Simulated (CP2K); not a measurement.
Crystal: TiO.

```
CELL_PARAMETERS angstrom
3.49211 0.00000 0.00000
1.74605 3.02425 0.00000
1.74605 1.00808 2.85129
ATOMIC_POSITIONS crystal
Ti 0.00000 0.00000 0.00000
O 0.25000 0.25000 0.25000
```

The cell comes from a database or a generator and needn't be the stable form of this composition.

Base run:

| Item | Value |
| --- | --- |
| Program | CP2K 2026.2 |
| Functional | PBEsol |
| Potentials or basis | POTENTIAL_UZH Ti GTH-PBE-q12, O GTH-PBE-q6; TZVP-MOLOPT-PBE-GTH basis |
| Density cutoff | 11565 eV |
| k mesh | 9 × 9 × 9 |
| Occupations | fermi-dirac, width 0.05 eV |
| Spin | no spin polarisation |

Its results: band gap on the k mesh none (metal or under the smearing width); pressure -25.3 GPa.

Problem. After a change of settings the same cell gave: band gap on the k mesh none (metal or under the smearing width); pressure -18.2 GPa. Which change was it?
A. functional from PBEsol to LDA
B. functional from PBEsol to RPBE
C. functional from PBEsol to HLE16
D. functional from PBEsol to r2SCAN

Solution. B.

RPBE binds less tightly than PBEsol, so the same cell stands under more pressure.

Caveats: the potentials were made for another functional, which shifts forces and pressure; the basis of atomic orbitals isn't converged, which shifts pressures, moduli and gaps; semilocal functionals often make such compounds metallic where correlation or magnetic order opens a gap, which also shifts bond lengths.

Timing: 7 timed runs behind this (inputs of 2 atoms) needed 51 s to 2.9 min of wall time each (median 56 s), on one thread of Arm Neoverse V1. Of these: LDA band structure, 51 s; PBEsol band structure, 54 s; PBE band structure, 56 s; RPBE band structure, 60 s; HLE16 band structure, 83 s; r2SCAN band structure, 2.9 min. This isn't a like-for-like benchmark. The hosts were shared with other jobs.
